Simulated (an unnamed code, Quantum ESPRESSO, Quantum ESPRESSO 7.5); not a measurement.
# Band offsets of the CdTe/HgTe(110) superlattice, 5 + 5 layers, a = 6.507 Å

Aim: valence and conduction offsets of the CdTe/HgTe(110) superlattice, 5 + 5 layers, a = 6.507 Å from the line-up of mean potentials.

Program: Quantum ESPRESSO 7.5. Level of theory: plane-wave DFT, LDA, GBRV ultrasoft pseudopotentials (cross-check by the unnamed code with PAW datasets). Results are calculated unless marked as measured.

### Step 1. The starting structure

The cell holds 20 atoms: 5 Cd, 10 Te and 5 Hg. Its edges and angles: a = 6.507 Å, b = 4.601 Å, c = 23.006 Å, α = 90.0°, β = 90.0°, γ = 90.0°. Regions: CdTe, 10 atoms (5 Cd and 5 Te); HgTe, 10 atoms (5 Hg and 5 Te). The structure's axis is c.

### Step 2. The superlattice in the unnamed code, atoms held

The atoms stay on the ideal cubic sites, so that each half of the superlattice is the very crystal whose bulk edges are computed below.

input.yaml reads:

```yaml
crystal:
  lattice:
    - [6.507, 0.0, 0.0]
    - [0.0, 4.6011438252, 0.0]
    - [0.0, 0.0, 23.0057191259]
  atoms:
    - { symbol: Cd, position: [0.0, 0.0, 0.0] }
    - { symbol: Te, position: [0.25, 0.5, 0.0] }
    - { symbol: Cd, position: [0.5, 0.5, 0.1] }
    - { symbol: Te, position: [0.75, 0.0, 0.1] }
    - { symbol: Cd, position: [0.0, 0.0, 0.2] }
    - { symbol: Te, position: [0.25, 0.5, 0.2] }
    - { symbol: Cd, position: [0.5, 0.5, 0.3] }
    - { symbol: Te, position: [0.75, 0.0, 0.3] }
    - { symbol: Cd, position: [0.0, 0.0, 0.4] }
    - { symbol: Te, position: [0.25, 0.5, 0.4] }
    - { symbol: Hg, position: [0.5, 0.5, 0.5] }
    - { symbol: Te, position: [0.75, 0.0, 0.5] }
    - { symbol: Hg, position: [0.0, 0.0, 0.6] }
    - { symbol: Te, position: [0.25, 0.5, 0.6] }
    - { symbol: Hg, position: [0.5, 0.5, 0.7] }
    - { symbol: Te, position: [0.75, 0.0, 0.7] }
    - { symbol: Hg, position: [0.0, 0.0, 0.8] }
    - { symbol: Te, position: [0.25, 0.5, 0.8] }
    - { symbol: Hg, position: [0.5, 0.5, 0.9] }
    - { symbol: Te, position: [0.75, 0.0, 0.9] }
kpoints:
  mp_grid: { grid: [6, 8, 1] }
hamiltonian:
  xc: lda
scf:
  occupations: { method: fermi_dirac, width: 0.02 }
  convergence: { dr2_threshold: 1.0e-08 }
output:
  eigenvalues: true
  write_potential: true
  write_density: true
  volumetric_format: npy
checkpoint:
  write: relax.run
  compress: false
  write_wavefunctions: false
```

Command:

```sh
$ dft run input.yaml --threads 4 --pin off --max-ram 16384MiB --backend cpu --events-out ev --progress --plain --runs-dir out
```

Numbers of over 12 decimals in the logs are rounded to 6 here.

The program printed:

```text
Engine: dft, aarch64-unknown-linux-gnu
Pseudopotentials: kind: paw
Pseudopotential: Cd, paw, valence charge 20, recommended cutoff 420 eV (normal), Cd.paw
Pseudopotential: Te, paw, valence charge 16, recommended cutoff 420 eV (normal), Te.paw
Pseudopotential: Hg, paw, valence charge 20, recommended cutoff 420 eV (normal), Hg.paw
Functional definition: SPW92
  exchange = slater_x
  correlation = pw_c
Crystal: 20 atoms, lattice volume = 688.783 Å³
Basis set: ecut = 420 eV, 13487 PW (Γ)
Bands: 216, of which v1, the nominal top of the filled ones, is band 180 counted from 1 (179 counted from 0)
Symmetry: 4 space group operations
Space group: Pmm2 (ITA 25), of the structure as read, at distance tolerance 8.8e-5 Å
k-points: 20 of 48 (time reversal used)
Non-local potential: Cd, projectors of the file, l = 0: 3, l = 1: 2, l = 2: 2, l = 3: 1
Non-local potential: Te, projectors of the file, l = 0: 2, l = 1: 2, l = 2: 2, l = 3: 2
Non-local potential: Hg, projectors of the file, l = 0: 3, l = 1: 2, l = 2: 2, l = 3: 1
PAW form: soft (Blöchl's): semilocal exchange-correlation on the pseudo side does not see the compensation charge
PAW frozen core: Cd, regenerated for the run's functional, and the local potential with it (the file was generated under x = pbe(κ = 0.804, μ = 0.219515), c = pbe(β = 0.066725))
PAW frozen core: Te, regenerated for the run's functional, and the local potential with it (the file was generated under x = pbe(κ = 0.804, μ = 0.219515), c = pbe(β = 0.066725))
PAW frozen core: Hg, regenerated for the run's functional, and the local potential with it (the file was generated under x = pbe(κ = 0.804, μ = 0.219515), c = pbe(β = 0.066725))
PAW one-centre angular grid: Cd, 590 points (default); XC on 64 Gauss nodes
PAW one-centre angular grid: Te, 590 points (default); XC on 64 Gauss nodes
PAW one-centre angular grid: Hg, 590 points (default); XC on 64 Gauss nodes
Initial density: superposition of atomic densities (neutral atoms: chi_scale 0, normalization atom), corrected by the library's trained network
Initial wavefunctions: pseudopotential atomic-orbital guess
Functional: x = slater, c = lda
SCF iter   1: F=—  HF=-176478.334841 eV  |F-HF|=—  |Δ(HF+E_count)|=         —  Δρ=5.57e-3  dr2=1.82e-1  ethr=1.77e-3  ⟨swp⟩=6.2  Hψ=15646  notcnv=0  defer=143
preconditioner: auto → LDOS  [insulator: Δε(μ)=0.091 eV  Ē_g=10.501 eV  σ=0.020 eV  W_gap=0.81  n_scr=174 (ndim 8)  ℏωp=19.0 eV  f_vac=0.192  D(μ)=0.38/eV (n_scr^D=2)  ε∞_Penn≈4.3  β→1.0]
SCF iter   2: F=—  HF=-176478.346566 eV  |F-HF|=—  |Δ(HF+E_count)|=   1.17e-2  Δρ=4.64e-3  dr2=1.75e-1  ethr=5.06e-5  ⟨swp⟩=3.0  Hψ=8729  notcnv=0  defer=595
SCF iter   3: F=—  HF=-176478.282885 eV  |F-HF|=—  |Δ(HF+E_count)|=   6.37e-2  Δρ=8.08e-4  dr2=4.39e-3  ethr=4.86e-5  ⟨swp⟩=3.5  Hψ=7480  notcnv=0  defer=595
SCF iter   4: F=—  HF=-176478.281940 eV  |F-HF|=—  |Δ(HF+E_count)|=   9.45e-4  Δρ=2.43e-4  dr2=9.88e-4  ethr=1.22e-6  ⟨swp⟩=2.0  Hψ=7350  notcnv=0  defer=595
SCF iter   5: F=—  HF=-176478.281694 eV  |F-HF|=—  |Δ(HF+E_count)|=   2.46e-4  Δρ=4.85e-5  dr2=4.38e-5  ethr=2.74e-7  ⟨swp⟩=2.0  Hψ=5949  notcnv=0  defer=595
SCF iter   6: F=—  HF=-176478.281652 eV  |F-HF|=—  |Δ(HF+E_count)|=   4.26e-5  Δρ=1.10e-5  dr2=1.37e-6  ethr=1.22e-8  ⟨swp⟩=2.0  Hψ=6476  notcnv=0  defer=595
SCF iter   7: F=—  HF=-176478.281608 eV  |F-HF|=—  |Δ(HF+E_count)|=   4.32e-5  Δρ=4.23e-6  dr2=1.11e-7  ethr=3.80e-10  ⟨swp⟩=2.0  Hψ=5715  notcnv=0  defer=595
SCF iter   8: F=—  HF=-176478.281608 eV  |F-HF|=—  |Δ(HF+E_count)|=   4.07e-9  Δρ=1.34e-6  dr2=1.60e-8  ethr=3.07e-11  ⟨swp⟩=2.0  Hψ=7029  notcnv=0  defer=595
SCF iter   9: F=-176478.281608 eV  HF=-176478.281608 eV  |F-HF|=8.15e-10  |Δ(HF+E_count)|=  5.24e-10  Δρ=3.44e-7  dr2=1.34e-9  ethr=2.78e-12  ⟨swp⟩=10.2  Hψ=17613  notcnv=0
SCF 1 converged in 9 iterations: F = -176478.281608 eV  dr2 = 1.34e-9
  greatest PAW one-centre occupation: 1.000 electrons in one spin orbital (limit 2), on the Cd atom at site 8 (counted from 0), in its partial waves of l = 0
SCF converged after 9 iterations
Free energy (F): -176478.281608 eV
Harris-Foulkes:  -176478.281608 eV  (|F-HF|=8.15e-10)
Internal energy: -176478.280719 eV  (E = F + TS)
E sigma→0 (E₀):  -176478.281164 eV
Entropy (-TS):   -0.000889 eV (-0.044 meV/atom)
Fermi energy:    7.601870 eV
--- Per-component energies (eV) ---
  E_band       = -7984.062464
  E_kinetic    = 7359.346663
  E_local      = -51591.508773  (includes V_loc(G=0)·N_el)
  E_nonlocal   = -2441.502158
  E_hartree    = 25460.358922
  E_xc         = -3206.124789
  E_vxc        = -3459.725024  (∫ρ·V_xc dr)
  E_paw        = -113114.434738  (= ΣΔE_a)
  E_vpaw       = -8771.394625  (= ΣTr[D̂ρ^β])
  E_aug_tail   = 0.002444  (compensation charges beyond the density's cutoff)
  E_ewald      = -38957.918210
  E_core_change = 13.499920  (= ΣΔE_core)
  E_smearing   = -0.000889  (= −TS)
  E_closure    = 0.000000  (closes the sum)
  Σ components = -176478.281608   (vs F -176478.281608, Δ=0.00e0)
--- Band table (eV; the first three rows and the last of 20) ---
  k-point 0: bands = [... 176 lower, 7.2917, 7.4296, 7.5365, 7.5634, 7.6331, 8.7798, 8.9062, 9.5665, ... 32 higher]
  k-point 1: bands = [... 176 lower, 6.9596, 6.9663, 7.3339, 7.4934, 8.3638, 9.2300, 9.3652, 9.7655, ... 32 higher]
  k-point 2: bands = [... 176 lower, 6.5191, 6.5346, 6.7236, 7.3302, 9.0146, 9.6068, 9.7890, 9.9408, ... 32 higher]
  k-point 19: bands = [... 176 lower, 6.6569, 6.6709, 6.6940, 6.6945, 8.4966, 8.6293, 9.6086, 9.8323, ... 32 higher]
```

Elapsed: 2.4 min, on 4 threads of Arm Neoverse V1, shared host; peak memory 4 GiB.

Read from the output:

```
free energy             : -176478.2816 eV
energy at zero smearing : -176478.2812 eV
smearing term TS        : 8.89e-4 eV
Fermi energy            : 7.602 eV
gap by band count       : 0.06969 eV
symmetry operations     : 4
```

### Step 3. Self-consistent run of bulk CdTe

Each bulk is run alone at the common lattice constant, to place its band edges against its own mean potential.

Level of this step: plane-wave DFT, LDA, GBRV ultrasoft pseudopotentials (Quantum ESPRESSO 7.5).

System of this step: CdTe, zinc blende at a = 6.507 Å. Symmetry: F-43m, No. 216, cubic system. The conventional cell has a = 6.507 Å, b = 6.507 Å, c = 6.507 Å, α = 90.00°, β = 90.00°, γ = 90.00°. Cd has 4 Te at 2.82 Å nearest. Nearest to Te lie 4 Cd at 2.82 Å. Farther neighbours and most contacts between anions are not listed.

a.in reads:

```
&control
  prefix = 'a'
  outdir = './out'
  pseudo_dir = './pseudo'
  calculation = 'scf'
  tprnfor = .true.
/
&system
  ibrav = 0
  nat = 4
  ntyp = 2
  ecutwfc = 40
  ecutrho = 200
  occupations = 'smearing'
  smearing = 'fd'
  degauss = 0.002
/
&electrons
  conv_thr = 1e-07
  mixing_beta = 0.5
  electron_maxstep = 120
/
ATOMIC_SPECIES
  Cd  112.4140  cd_lda_v1.uspp.F.UPF
  Te  127.6000  te_lda_v1.uspp.F.UPF
CELL_PARAMETERS angstrom
  6.50700000000000 0.00000000000000 0.00000000000000
  0.00000000000000 4.60114382518086 0.00000000000000
  0.00000000000000 0.00000000000000 4.60114382518086
ATOMIC_POSITIONS crystal
  Cd  0.000000000000 0.000000000000 0.000000000000
  Te  0.250000000000 0.500000000000 0.000000000000
  Cd  0.500000000000 0.500000000000 0.500000000000
  Te  0.750000000000 0.000000000000 0.500000000000
K_POINTS automatic
  6 8 8 0 0 0
```

Command:

```sh
$ OMP_NUM_THREADS=1 mpirun -n 4 pw.x -nk 4 -in a.in > a.out
```

The program printed:

```text
Program PWSCF v.7.5 starts
[citation notice left out]

     Parallel version (MPI & OpenMP), running on       4 processor cores
     Number of MPI processes:                 4
     Threads/MPI process:                     1

     MPI processes distributed on     1 nodes
[...]
Current dimensions of program PWSCF are:
     Max number of different atomic species (ntypx) = 10
     Max number of k-points (npk) =  40000
     Max angular momentum in pseudopotentials (lmaxx) =  4
     Found identity + ( -0.5000 -0.5000 -0.5000) symmetry
     This is a supercell, fractional translations are disabled
     Message from routine setup:
     using ibrav=0 with symmetry is DISCOURAGED, use correct ibrav instead

     K-points division:     npool     =       4
     Subspace diagonalization in iterative solution of the eigenvalue problem:
     a serial algorithm will be used

     G-vector sticks info
     --------------------
     sticks:   dense  smooth     PW     G-vecs:    dense   smooth      PW
     Sum        1693    1367    409                44463    31853    5223

     Using Slab Decomposition

     bravais-lattice index     =            0
     lattice parameter (alat)  =      12.2964  a.u.
     unit-cell volume          =     929.6276 (a.u.)^3
     number of atoms/cell      =            4
     number of atomic types    =            2
     number of electrons       =        36.00
     number of Kohn-Sham states=           22
     kinetic-energy cutoff     =      40.0000  Ry
     charge density cutoff     =     200.0000  Ry
     scf convergence threshold =      1.0E-07
     mixing beta               =       0.5000
     number of iterations used =            8  plain     mixing
     Exchange-correlation= SLA  PZ   NOGX NOGC
                           (   1   1   0   0   0   0   0)

     celldm(1)=  12.296448  celldm(2)=   0.000000  celldm(3)=   0.000000
     celldm(4)=   0.000000  celldm(5)=   0.000000  celldm(6)=   0.000000

     crystal axes: (cart. coord. in units of alat)
               a(1) = (   1.000000   0.000000   0.000000 )
               a(2) = (   0.000000   0.707107   0.000000 )
               a(3) = (   0.000000   0.000000   0.707107 )

     reciprocal axes: (cart. coord. in units 2 pi/alat)
               b(1) = (  1.000000  0.000000  0.000000 )
               b(2) = (  0.000000  1.414214  0.000000 )
               b(3) = (  0.000000  0.000000  1.414214 )

     PseudoPot. # 1 for Cd read from file:
     ./pseudo/cd_lda_v1.uspp.F.UPF
     Pseudo is Ultrasoft + core correction, Zval = 12.0
     Generated by new atomic code, or converted to UPF format
     Using radial grid of  889 points,  6 beta functions with:
                l(1) =   0
                l(2) =   0
                l(3) =   1
                l(4) =   1
                l(5) =   2
                l(6) =   2
     Q(r) pseudized with  6 coefficients,  rinner =    1.000   1.000   1.000
                                                       1.000   1.000

     PseudoPot. # 2 for Te read from file:
     ./pseudo/te_lda_v1.uspp.F.UPF
     Pseudo is Ultrasoft + core correction, Zval =  6.0
     Generated by new atomic code, or converted to UPF format
     Using radial grid of  891 points,  5 beta functions with:
                l(1) =   0
                l(2) =   0
                l(3) =   1
                l(4) =   1
                l(5) =   2
     Q(r) pseudized with  6 coefficients,  rinner =    1.800   1.800   1.800
                                                       1.800   1.800

     atomic species   valence    mass     pseudopotential
     Cd               12.00   112.41400     Cd( 1.00)
     Te                6.00   127.60000     Te( 1.00)

      8 Sym. Ops. (no inversion) found

   Cartesian axes

     site n.     atom                  positions (alat units)
         1        Cd     tau(   1) = (   0.0000000   0.0000000   0.0000000  )
         2        Te     tau(   2) = (   0.2500000   0.3535534   0.0000000  )
         3        Cd     tau(   3) = (   0.5000000   0.3535534   0.3535534  )
         4        Te     tau(   4) = (   0.7500000   0.0000000   0.3535534  )

     number of k points=    60  Fermi-Dirac smearing, width (Ry)=  0.0020
                       cart. coord. in units 2pi/alat
        k(    1) = (   0.0000000   0.0000000   0.0000000), wk =   0.0052083
        k(    2) = (   0.0000000   0.0000000   0.1767767), wk =   0.0208333
        k(    3) = (   0.0000000   0.0000000   0.3535534), wk =   0.0208333
        k(    4) = (   0.0000000   0.0000000   0.5303301), wk =   0.0208333
        k(    5) = (   0.0000000   0.0000000  -0.7071068), wk =   0.0104167
        k(    6) = (   0.0000000   0.1767767   0.1767767), wk =   0.0208333
        k(    7) = (   0.0000000   0.1767767   0.3535534), wk =   0.0416667
        k(    8) = (   0.0000000   0.1767767   0.5303301), wk =   0.0416667
        k(    9) = (   0.0000000   0.1767767  -0.7071068), wk =   0.0208333
        k(   10) = (   0.0000000   0.3535534   0.3535534), wk =   0.0208333
[...]
k(   60) = (  -0.5000000  -0.7071068  -0.7071068), wk =   0.0052083

     Dense  grid:    44463 G-vectors     FFT dimensions: (  60,  40,  40)

     Smooth grid:    31853 G-vectors     FFT dimensions: (  50,  36,  36)

     Initial potential from superposition of free atoms

     starting charge      34.9996, renormalised to      36.0000

     negative rho (up, down):  3.835E-02 0.000E+00
     Starting wfcs are   26 randomized atomic wfcs

     Self-consistent Calculation

     iteration #  1     ecut=    40.00 Ry     beta= 0.50
     Davidson diagonalization with overlap
     ethr =  1.00E-02,  avg # of iterations =  2.6

     Threshold (ethr) on eigenvalues was too large:
     Diagonalizing with lowered threshold

     Davidson diagonalization with overlap
     ethr =  4.29E-04,  avg # of iterations =  2.0

     negative rho (up, down):  3.723E-02 0.000E+00

     total energy              =    -282.17398314 Ry
     estimated scf accuracy    <       0.16020634 Ry

     iteration #  2     ecut=    40.00 Ry     beta= 0.50
[...]
negative rho (up, down):  3.774E-02 0.000E+00

[...]
total energy              =    -282.22213462 Ry
     estimated scf accuracy    <       0.01284959 Ry

     iteration #  3     ecut=    40.00 Ry     beta= 0.50
[...]
negative rho (up, down):  3.810E-02 0.000E+00

[...]
total energy              =    -282.22288467 Ry
     estimated scf accuracy    <       0.00158694 Ry

     iteration #  4     ecut=    40.00 Ry     beta= 0.50
[...]
negative rho (up, down):  3.805E-02 0.000E+00

[...]
total energy              =    -282.22305345 Ry
     estimated scf accuracy    <       0.00041410 Ry

     iteration #  5     ecut=    40.00 Ry     beta= 0.50
[...]
negative rho (up, down):  3.811E-02 0.000E+00

[...]
total energy              =    -282.22325398 Ry
     estimated scf accuracy    <       0.00018716 Ry

     iteration #  6     ecut=    40.00 Ry     beta= 0.50
[...]
negative rho (up, down):  3.818E-02 0.000E+00

[...]
total energy              =    -282.22329573 Ry
     estimated scf accuracy    <       0.00000245 Ry

     iteration #  7     ecut=    40.00 Ry     beta= 0.50
[...]
negative rho (up, down):  3.817E-02 0.000E+00

[...]
total energy              =    -282.22330369 Ry
     estimated scf accuracy    <       0.00000066 Ry

     iteration #  8     ecut=    40.00 Ry     beta= 0.50
[...]
negative rho (up, down):  3.818E-02 0.000E+00

[...]
End of self-consistent calculation

          k = 0.0000 0.0000 0.0000 (  4001 PWs)   bands (ev):

    -6.5319  -6.0042  -3.4937  -3.4937  -3.4937  -3.3410  -3.3304  -3.3304
    -3.2373  -3.2373  -3.2003  -2.7844   0.3522   2.8362   2.8362   4.6962
     4.6964   4.6964   5.1641   7.1449   7.2111   9.1741

          k = 0.0000 0.0000 0.1768 (  3995 PWs)   bands (ev):

    -6.4922  -6.0053  -3.4876  -3.4832  -3.4670  -3.3582  -3.3368  -3.3122
    -3.2394  -3.2361  -3.2056  -2.7612   0.3806   2.5444   2.9190   3.7143
     4.4823   4.6521   6.0030   7.2465   7.7878   9.0315

          k = 0.0000 0.0000 0.3536 (  3988 PWs)   bands (ev):

    -6.3869  -6.0157  -3.4702  -3.4580  -3.3808  -3.3796  -3.3552  -3.2824
    -3.2438  -3.2304  -3.2188  -2.7361   0.4458   2.1402   2.5824   3.1534
     3.9133   4.5071   6.7699   7.4342   9.0180   9.0526

          k = 0.0000 0.0000 0.5303 (  3960 PWs)   bands (ev):

    -6.2525  -6.0528  -3.4444  -3.4318  -3.3984  -3.3824  -3.2591  -3.2549
    -3.2463  -3.2330  -3.1824  -2.8011   0.5732   1.6238   2.1331   3.1938
     3.4982   4.2459   7.3227   7.6447   9.4055   9.7147

          k = 0.0000 0.0000-0.7071 (  3942 PWs)   bands (ev):

    -6.1321  -6.1321  -3.4138  -3.4137  -3.4129  -3.4128  -3.2431  -3.2429
    -3.2424  -3.2423  -2.9831  -2.9831   0.9366   0.9367   2.5415   2.5415
     3.8884   3.8884   7.6533   7.6534   9.7389   9.7389

          k = 0.0000 0.1768 0.1768 (  3993 PWs)   bands (ev):

    -6.4540  -6.0049  -3.4721  -3.4721  -3.4505  -3.3579  -3.3528  -3.2976
    -3.2438  -3.2319  -3.2113  -2.7413   0.4050   2.5999   2.6517   3.3559
     4.3196   4.3198   6.5328   7.8508   7.8572   8.5505

[...]
the Fermi energy is     4.9485 ev

!    total energy              =    -282.22330391 Ry
     estimated scf accuracy    <       0.00000008 Ry
     smearing contrib. (-TS)   =      -0.00000007 Ry
     internal energy E=F+TS    =    -282.22330384 Ry

     The total energy is F=E-TS. E is the sum of the following terms:
     one-electron contribution =     -94.15245431 Ry
     hartree contribution      =      71.68219444 Ry
     xc contribution           =    -106.74073320 Ry
     ewald contribution        =    -153.01231077 Ry

     convergence has been achieved in   8 iterations

     negative rho (up, down):  3.818E-02 0.000E+00

     Forces acting on atoms (cartesian axes, Ry/au):

     atom    1 type  1   force =     0.00000000    0.00000000    0.00000000
     atom    2 type  2   force =     0.00000133    0.00000000    0.00000000
     atom    3 type  1   force =     0.00000000    0.00000000    0.00000000
     atom    4 type  2   force =    -0.00000133    0.00000000    0.00000000

     Total force =     0.000002     Total SCF correction =     0.000043
     SCF correction compared to forces is large: reduce conv_thr to get better values

[...]
=------------------------------------------------------------------------------=
   JOB DONE.
=------------------------------------------------------------------------------=
```

Numbers from this step:

- free energy: -3839.8437 eV
- Fermi energy: 4.949 eV

The run needed 8 iterations to bring the estimated error under 1e-07 Ry.

(Part 1 of 7 ends here.)

[Logs are printed without paths, hosts, clocks, repeated set-up lines and the standing remarks that a program may print on its own settings, such as how far it seeks lower states.]

[Hosts, paths, dates, database ids (printed as entryN), source tags and the programs' standing remarks are cut or masked in the printed files.]

[Maps of the electrostatic potential energy from the unnamed code leave out the sawtooth potential of an applied field or a dipole correction, so their vacuum need not be flat; planar profiles and work functions include it.]
